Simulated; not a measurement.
All numbers below come from an electronic-structure code, DFT PBE, scalar-relativistic, plane waves, PAW. All cells share a 420 eV cutoff and Γ-centred k meshes spaced about 0.3 Å⁻¹ or finer (0.25 for metals, 2π included). No spin polarisation.

All energies are static (0 K, no zero-point motion).

Two relaxed structures of Sc2GeTe4:

A.

```cif
data_structure
_symmetry_space_group_name_H-M 'R3m:H'
_symmetry_Int_Tables_number 160
_cell_length_a 4.1089
_cell_length_b 4.1089
_cell_length_c 43.9199
_cell_angle_alpha 90.000
_cell_angle_beta 90.000
_cell_angle_gamma 120.000
_cell_volume 642.16
loop_
_atom_site_label
_atom_site_type_symbol
_atom_site_symmetry_multiplicity
_atom_site_Wyckoff_symbol
_atom_site_fract_x
_atom_site_fract_y
_atom_site_fract_z
_atom_site_occupancy
Sc1 Sc 3 a 0.33333 0.66667 0.08771 1
Sc2 Sc 3 a 0.00000 0.00000 0.00145 1
Ge1 Ge 3 a 0.33333 0.66667 0.23815 1
Te1 Te 3 a 0.66667 0.33333 0.20430 1
Te2 Te 3 a 0.00000 0.00000 0.12330 1
Te3 Te 3 a 0.66667 0.33333 0.04400 1
Te4 Te 3 a 0.00000 0.00000 0.29809 1
```

B.

```cif
data_structure
_symmetry_space_group_name_H-M 'P2/m'
_symmetry_Int_Tables_number 10
_cell_length_a 7.1399
_cell_length_b 4.1512
_cell_length_c 7.4004
_cell_angle_alpha 90.000
_cell_angle_beta 107.785
_cell_angle_gamma 90.000
_cell_volume 208.86
loop_
_atom_site_label
_atom_site_type_symbol
_atom_site_symmetry_multiplicity
_atom_site_Wyckoff_symbol
_atom_site_fract_x
_atom_site_fract_y
_atom_site_fract_z
_atom_site_occupancy
Sc1 Sc 1 a 0.00000 0.00000 0.00000 1
Sc2 Sc 1 e 0.50000 0.50000 0.00000 1
Ge1 Ge 1 g 0.50000 0.00000 0.50000 1
Te1 Te 2 n 0.75553 0.50000 0.75051 1
Te2 Te 2 m 0.25343 0.00000 0.76010 1
```

Problem. Which form is favoured at zero pressure, and by what margin per atom?

Solution. They are level within the accuracy (4 meV/atom apart, with B the lower in these runs). A has space group R3m (No. 160), 30.6 Å³/atom and no gap on its mesh; B has space group P2/m (No. 10), 29.8 Å³/atom and a gap of 0.42 eV. In A, around Sc on its first site lie 3 Te at 2.84 Å and 3 Te at 3.05 Å; around Ge lie 3 Te at 2.80 Å; around Te on its first site lie 3 Ge at 2.80 Å; 4 more sites not described. In B, around Sc on its first site lie 6 Te at 2.90–2.97 Å; Ge is surrounded by 6 Te at 2.98–3.00 Å; around Te on its first site lie 3 Sc at 2.97 Å and 2 Ge at 3.00 Å; 2 more sites not described. Both come from trial cells of a structure search, whose lowest cell (C2/m, 30.3 Å³/atom) lies 15 meV/atom below the lower of the two.

Weakly bound directions are ill-defined at this level, which has no dispersion term (R3m), and this can change margins and order among such cells. Spin–orbit coupling, which can matter for Te, is left out. Kohn–Sham gaps at this level usually fall short of measured ones. The missing spin–orbit coupling can work the other way here. The zero gap of R3m may come from the functional, which often closes small gaps, or the cell may be a true semimetal. With atoms moved at random, B came back. A had no clear such test and can be a saddle point. Some candidate types were left out of the draw beforehand, so a known form may be missing.

Timing: 3 of the runs behind this (PBE cell relaxation; inputs of 7 atoms) needed 5.2 to 10 min of wall time each, on 1 to 4 threads of Arm Neoverse V1. Launch command of the longest: `dft run input.yaml --threads 1 --pin off --max-ram 2560MiB --backend cpu --events-out ev --progress --plain --runs-dir out`. The hosts were shared, so the times are rough. The program was a development build.
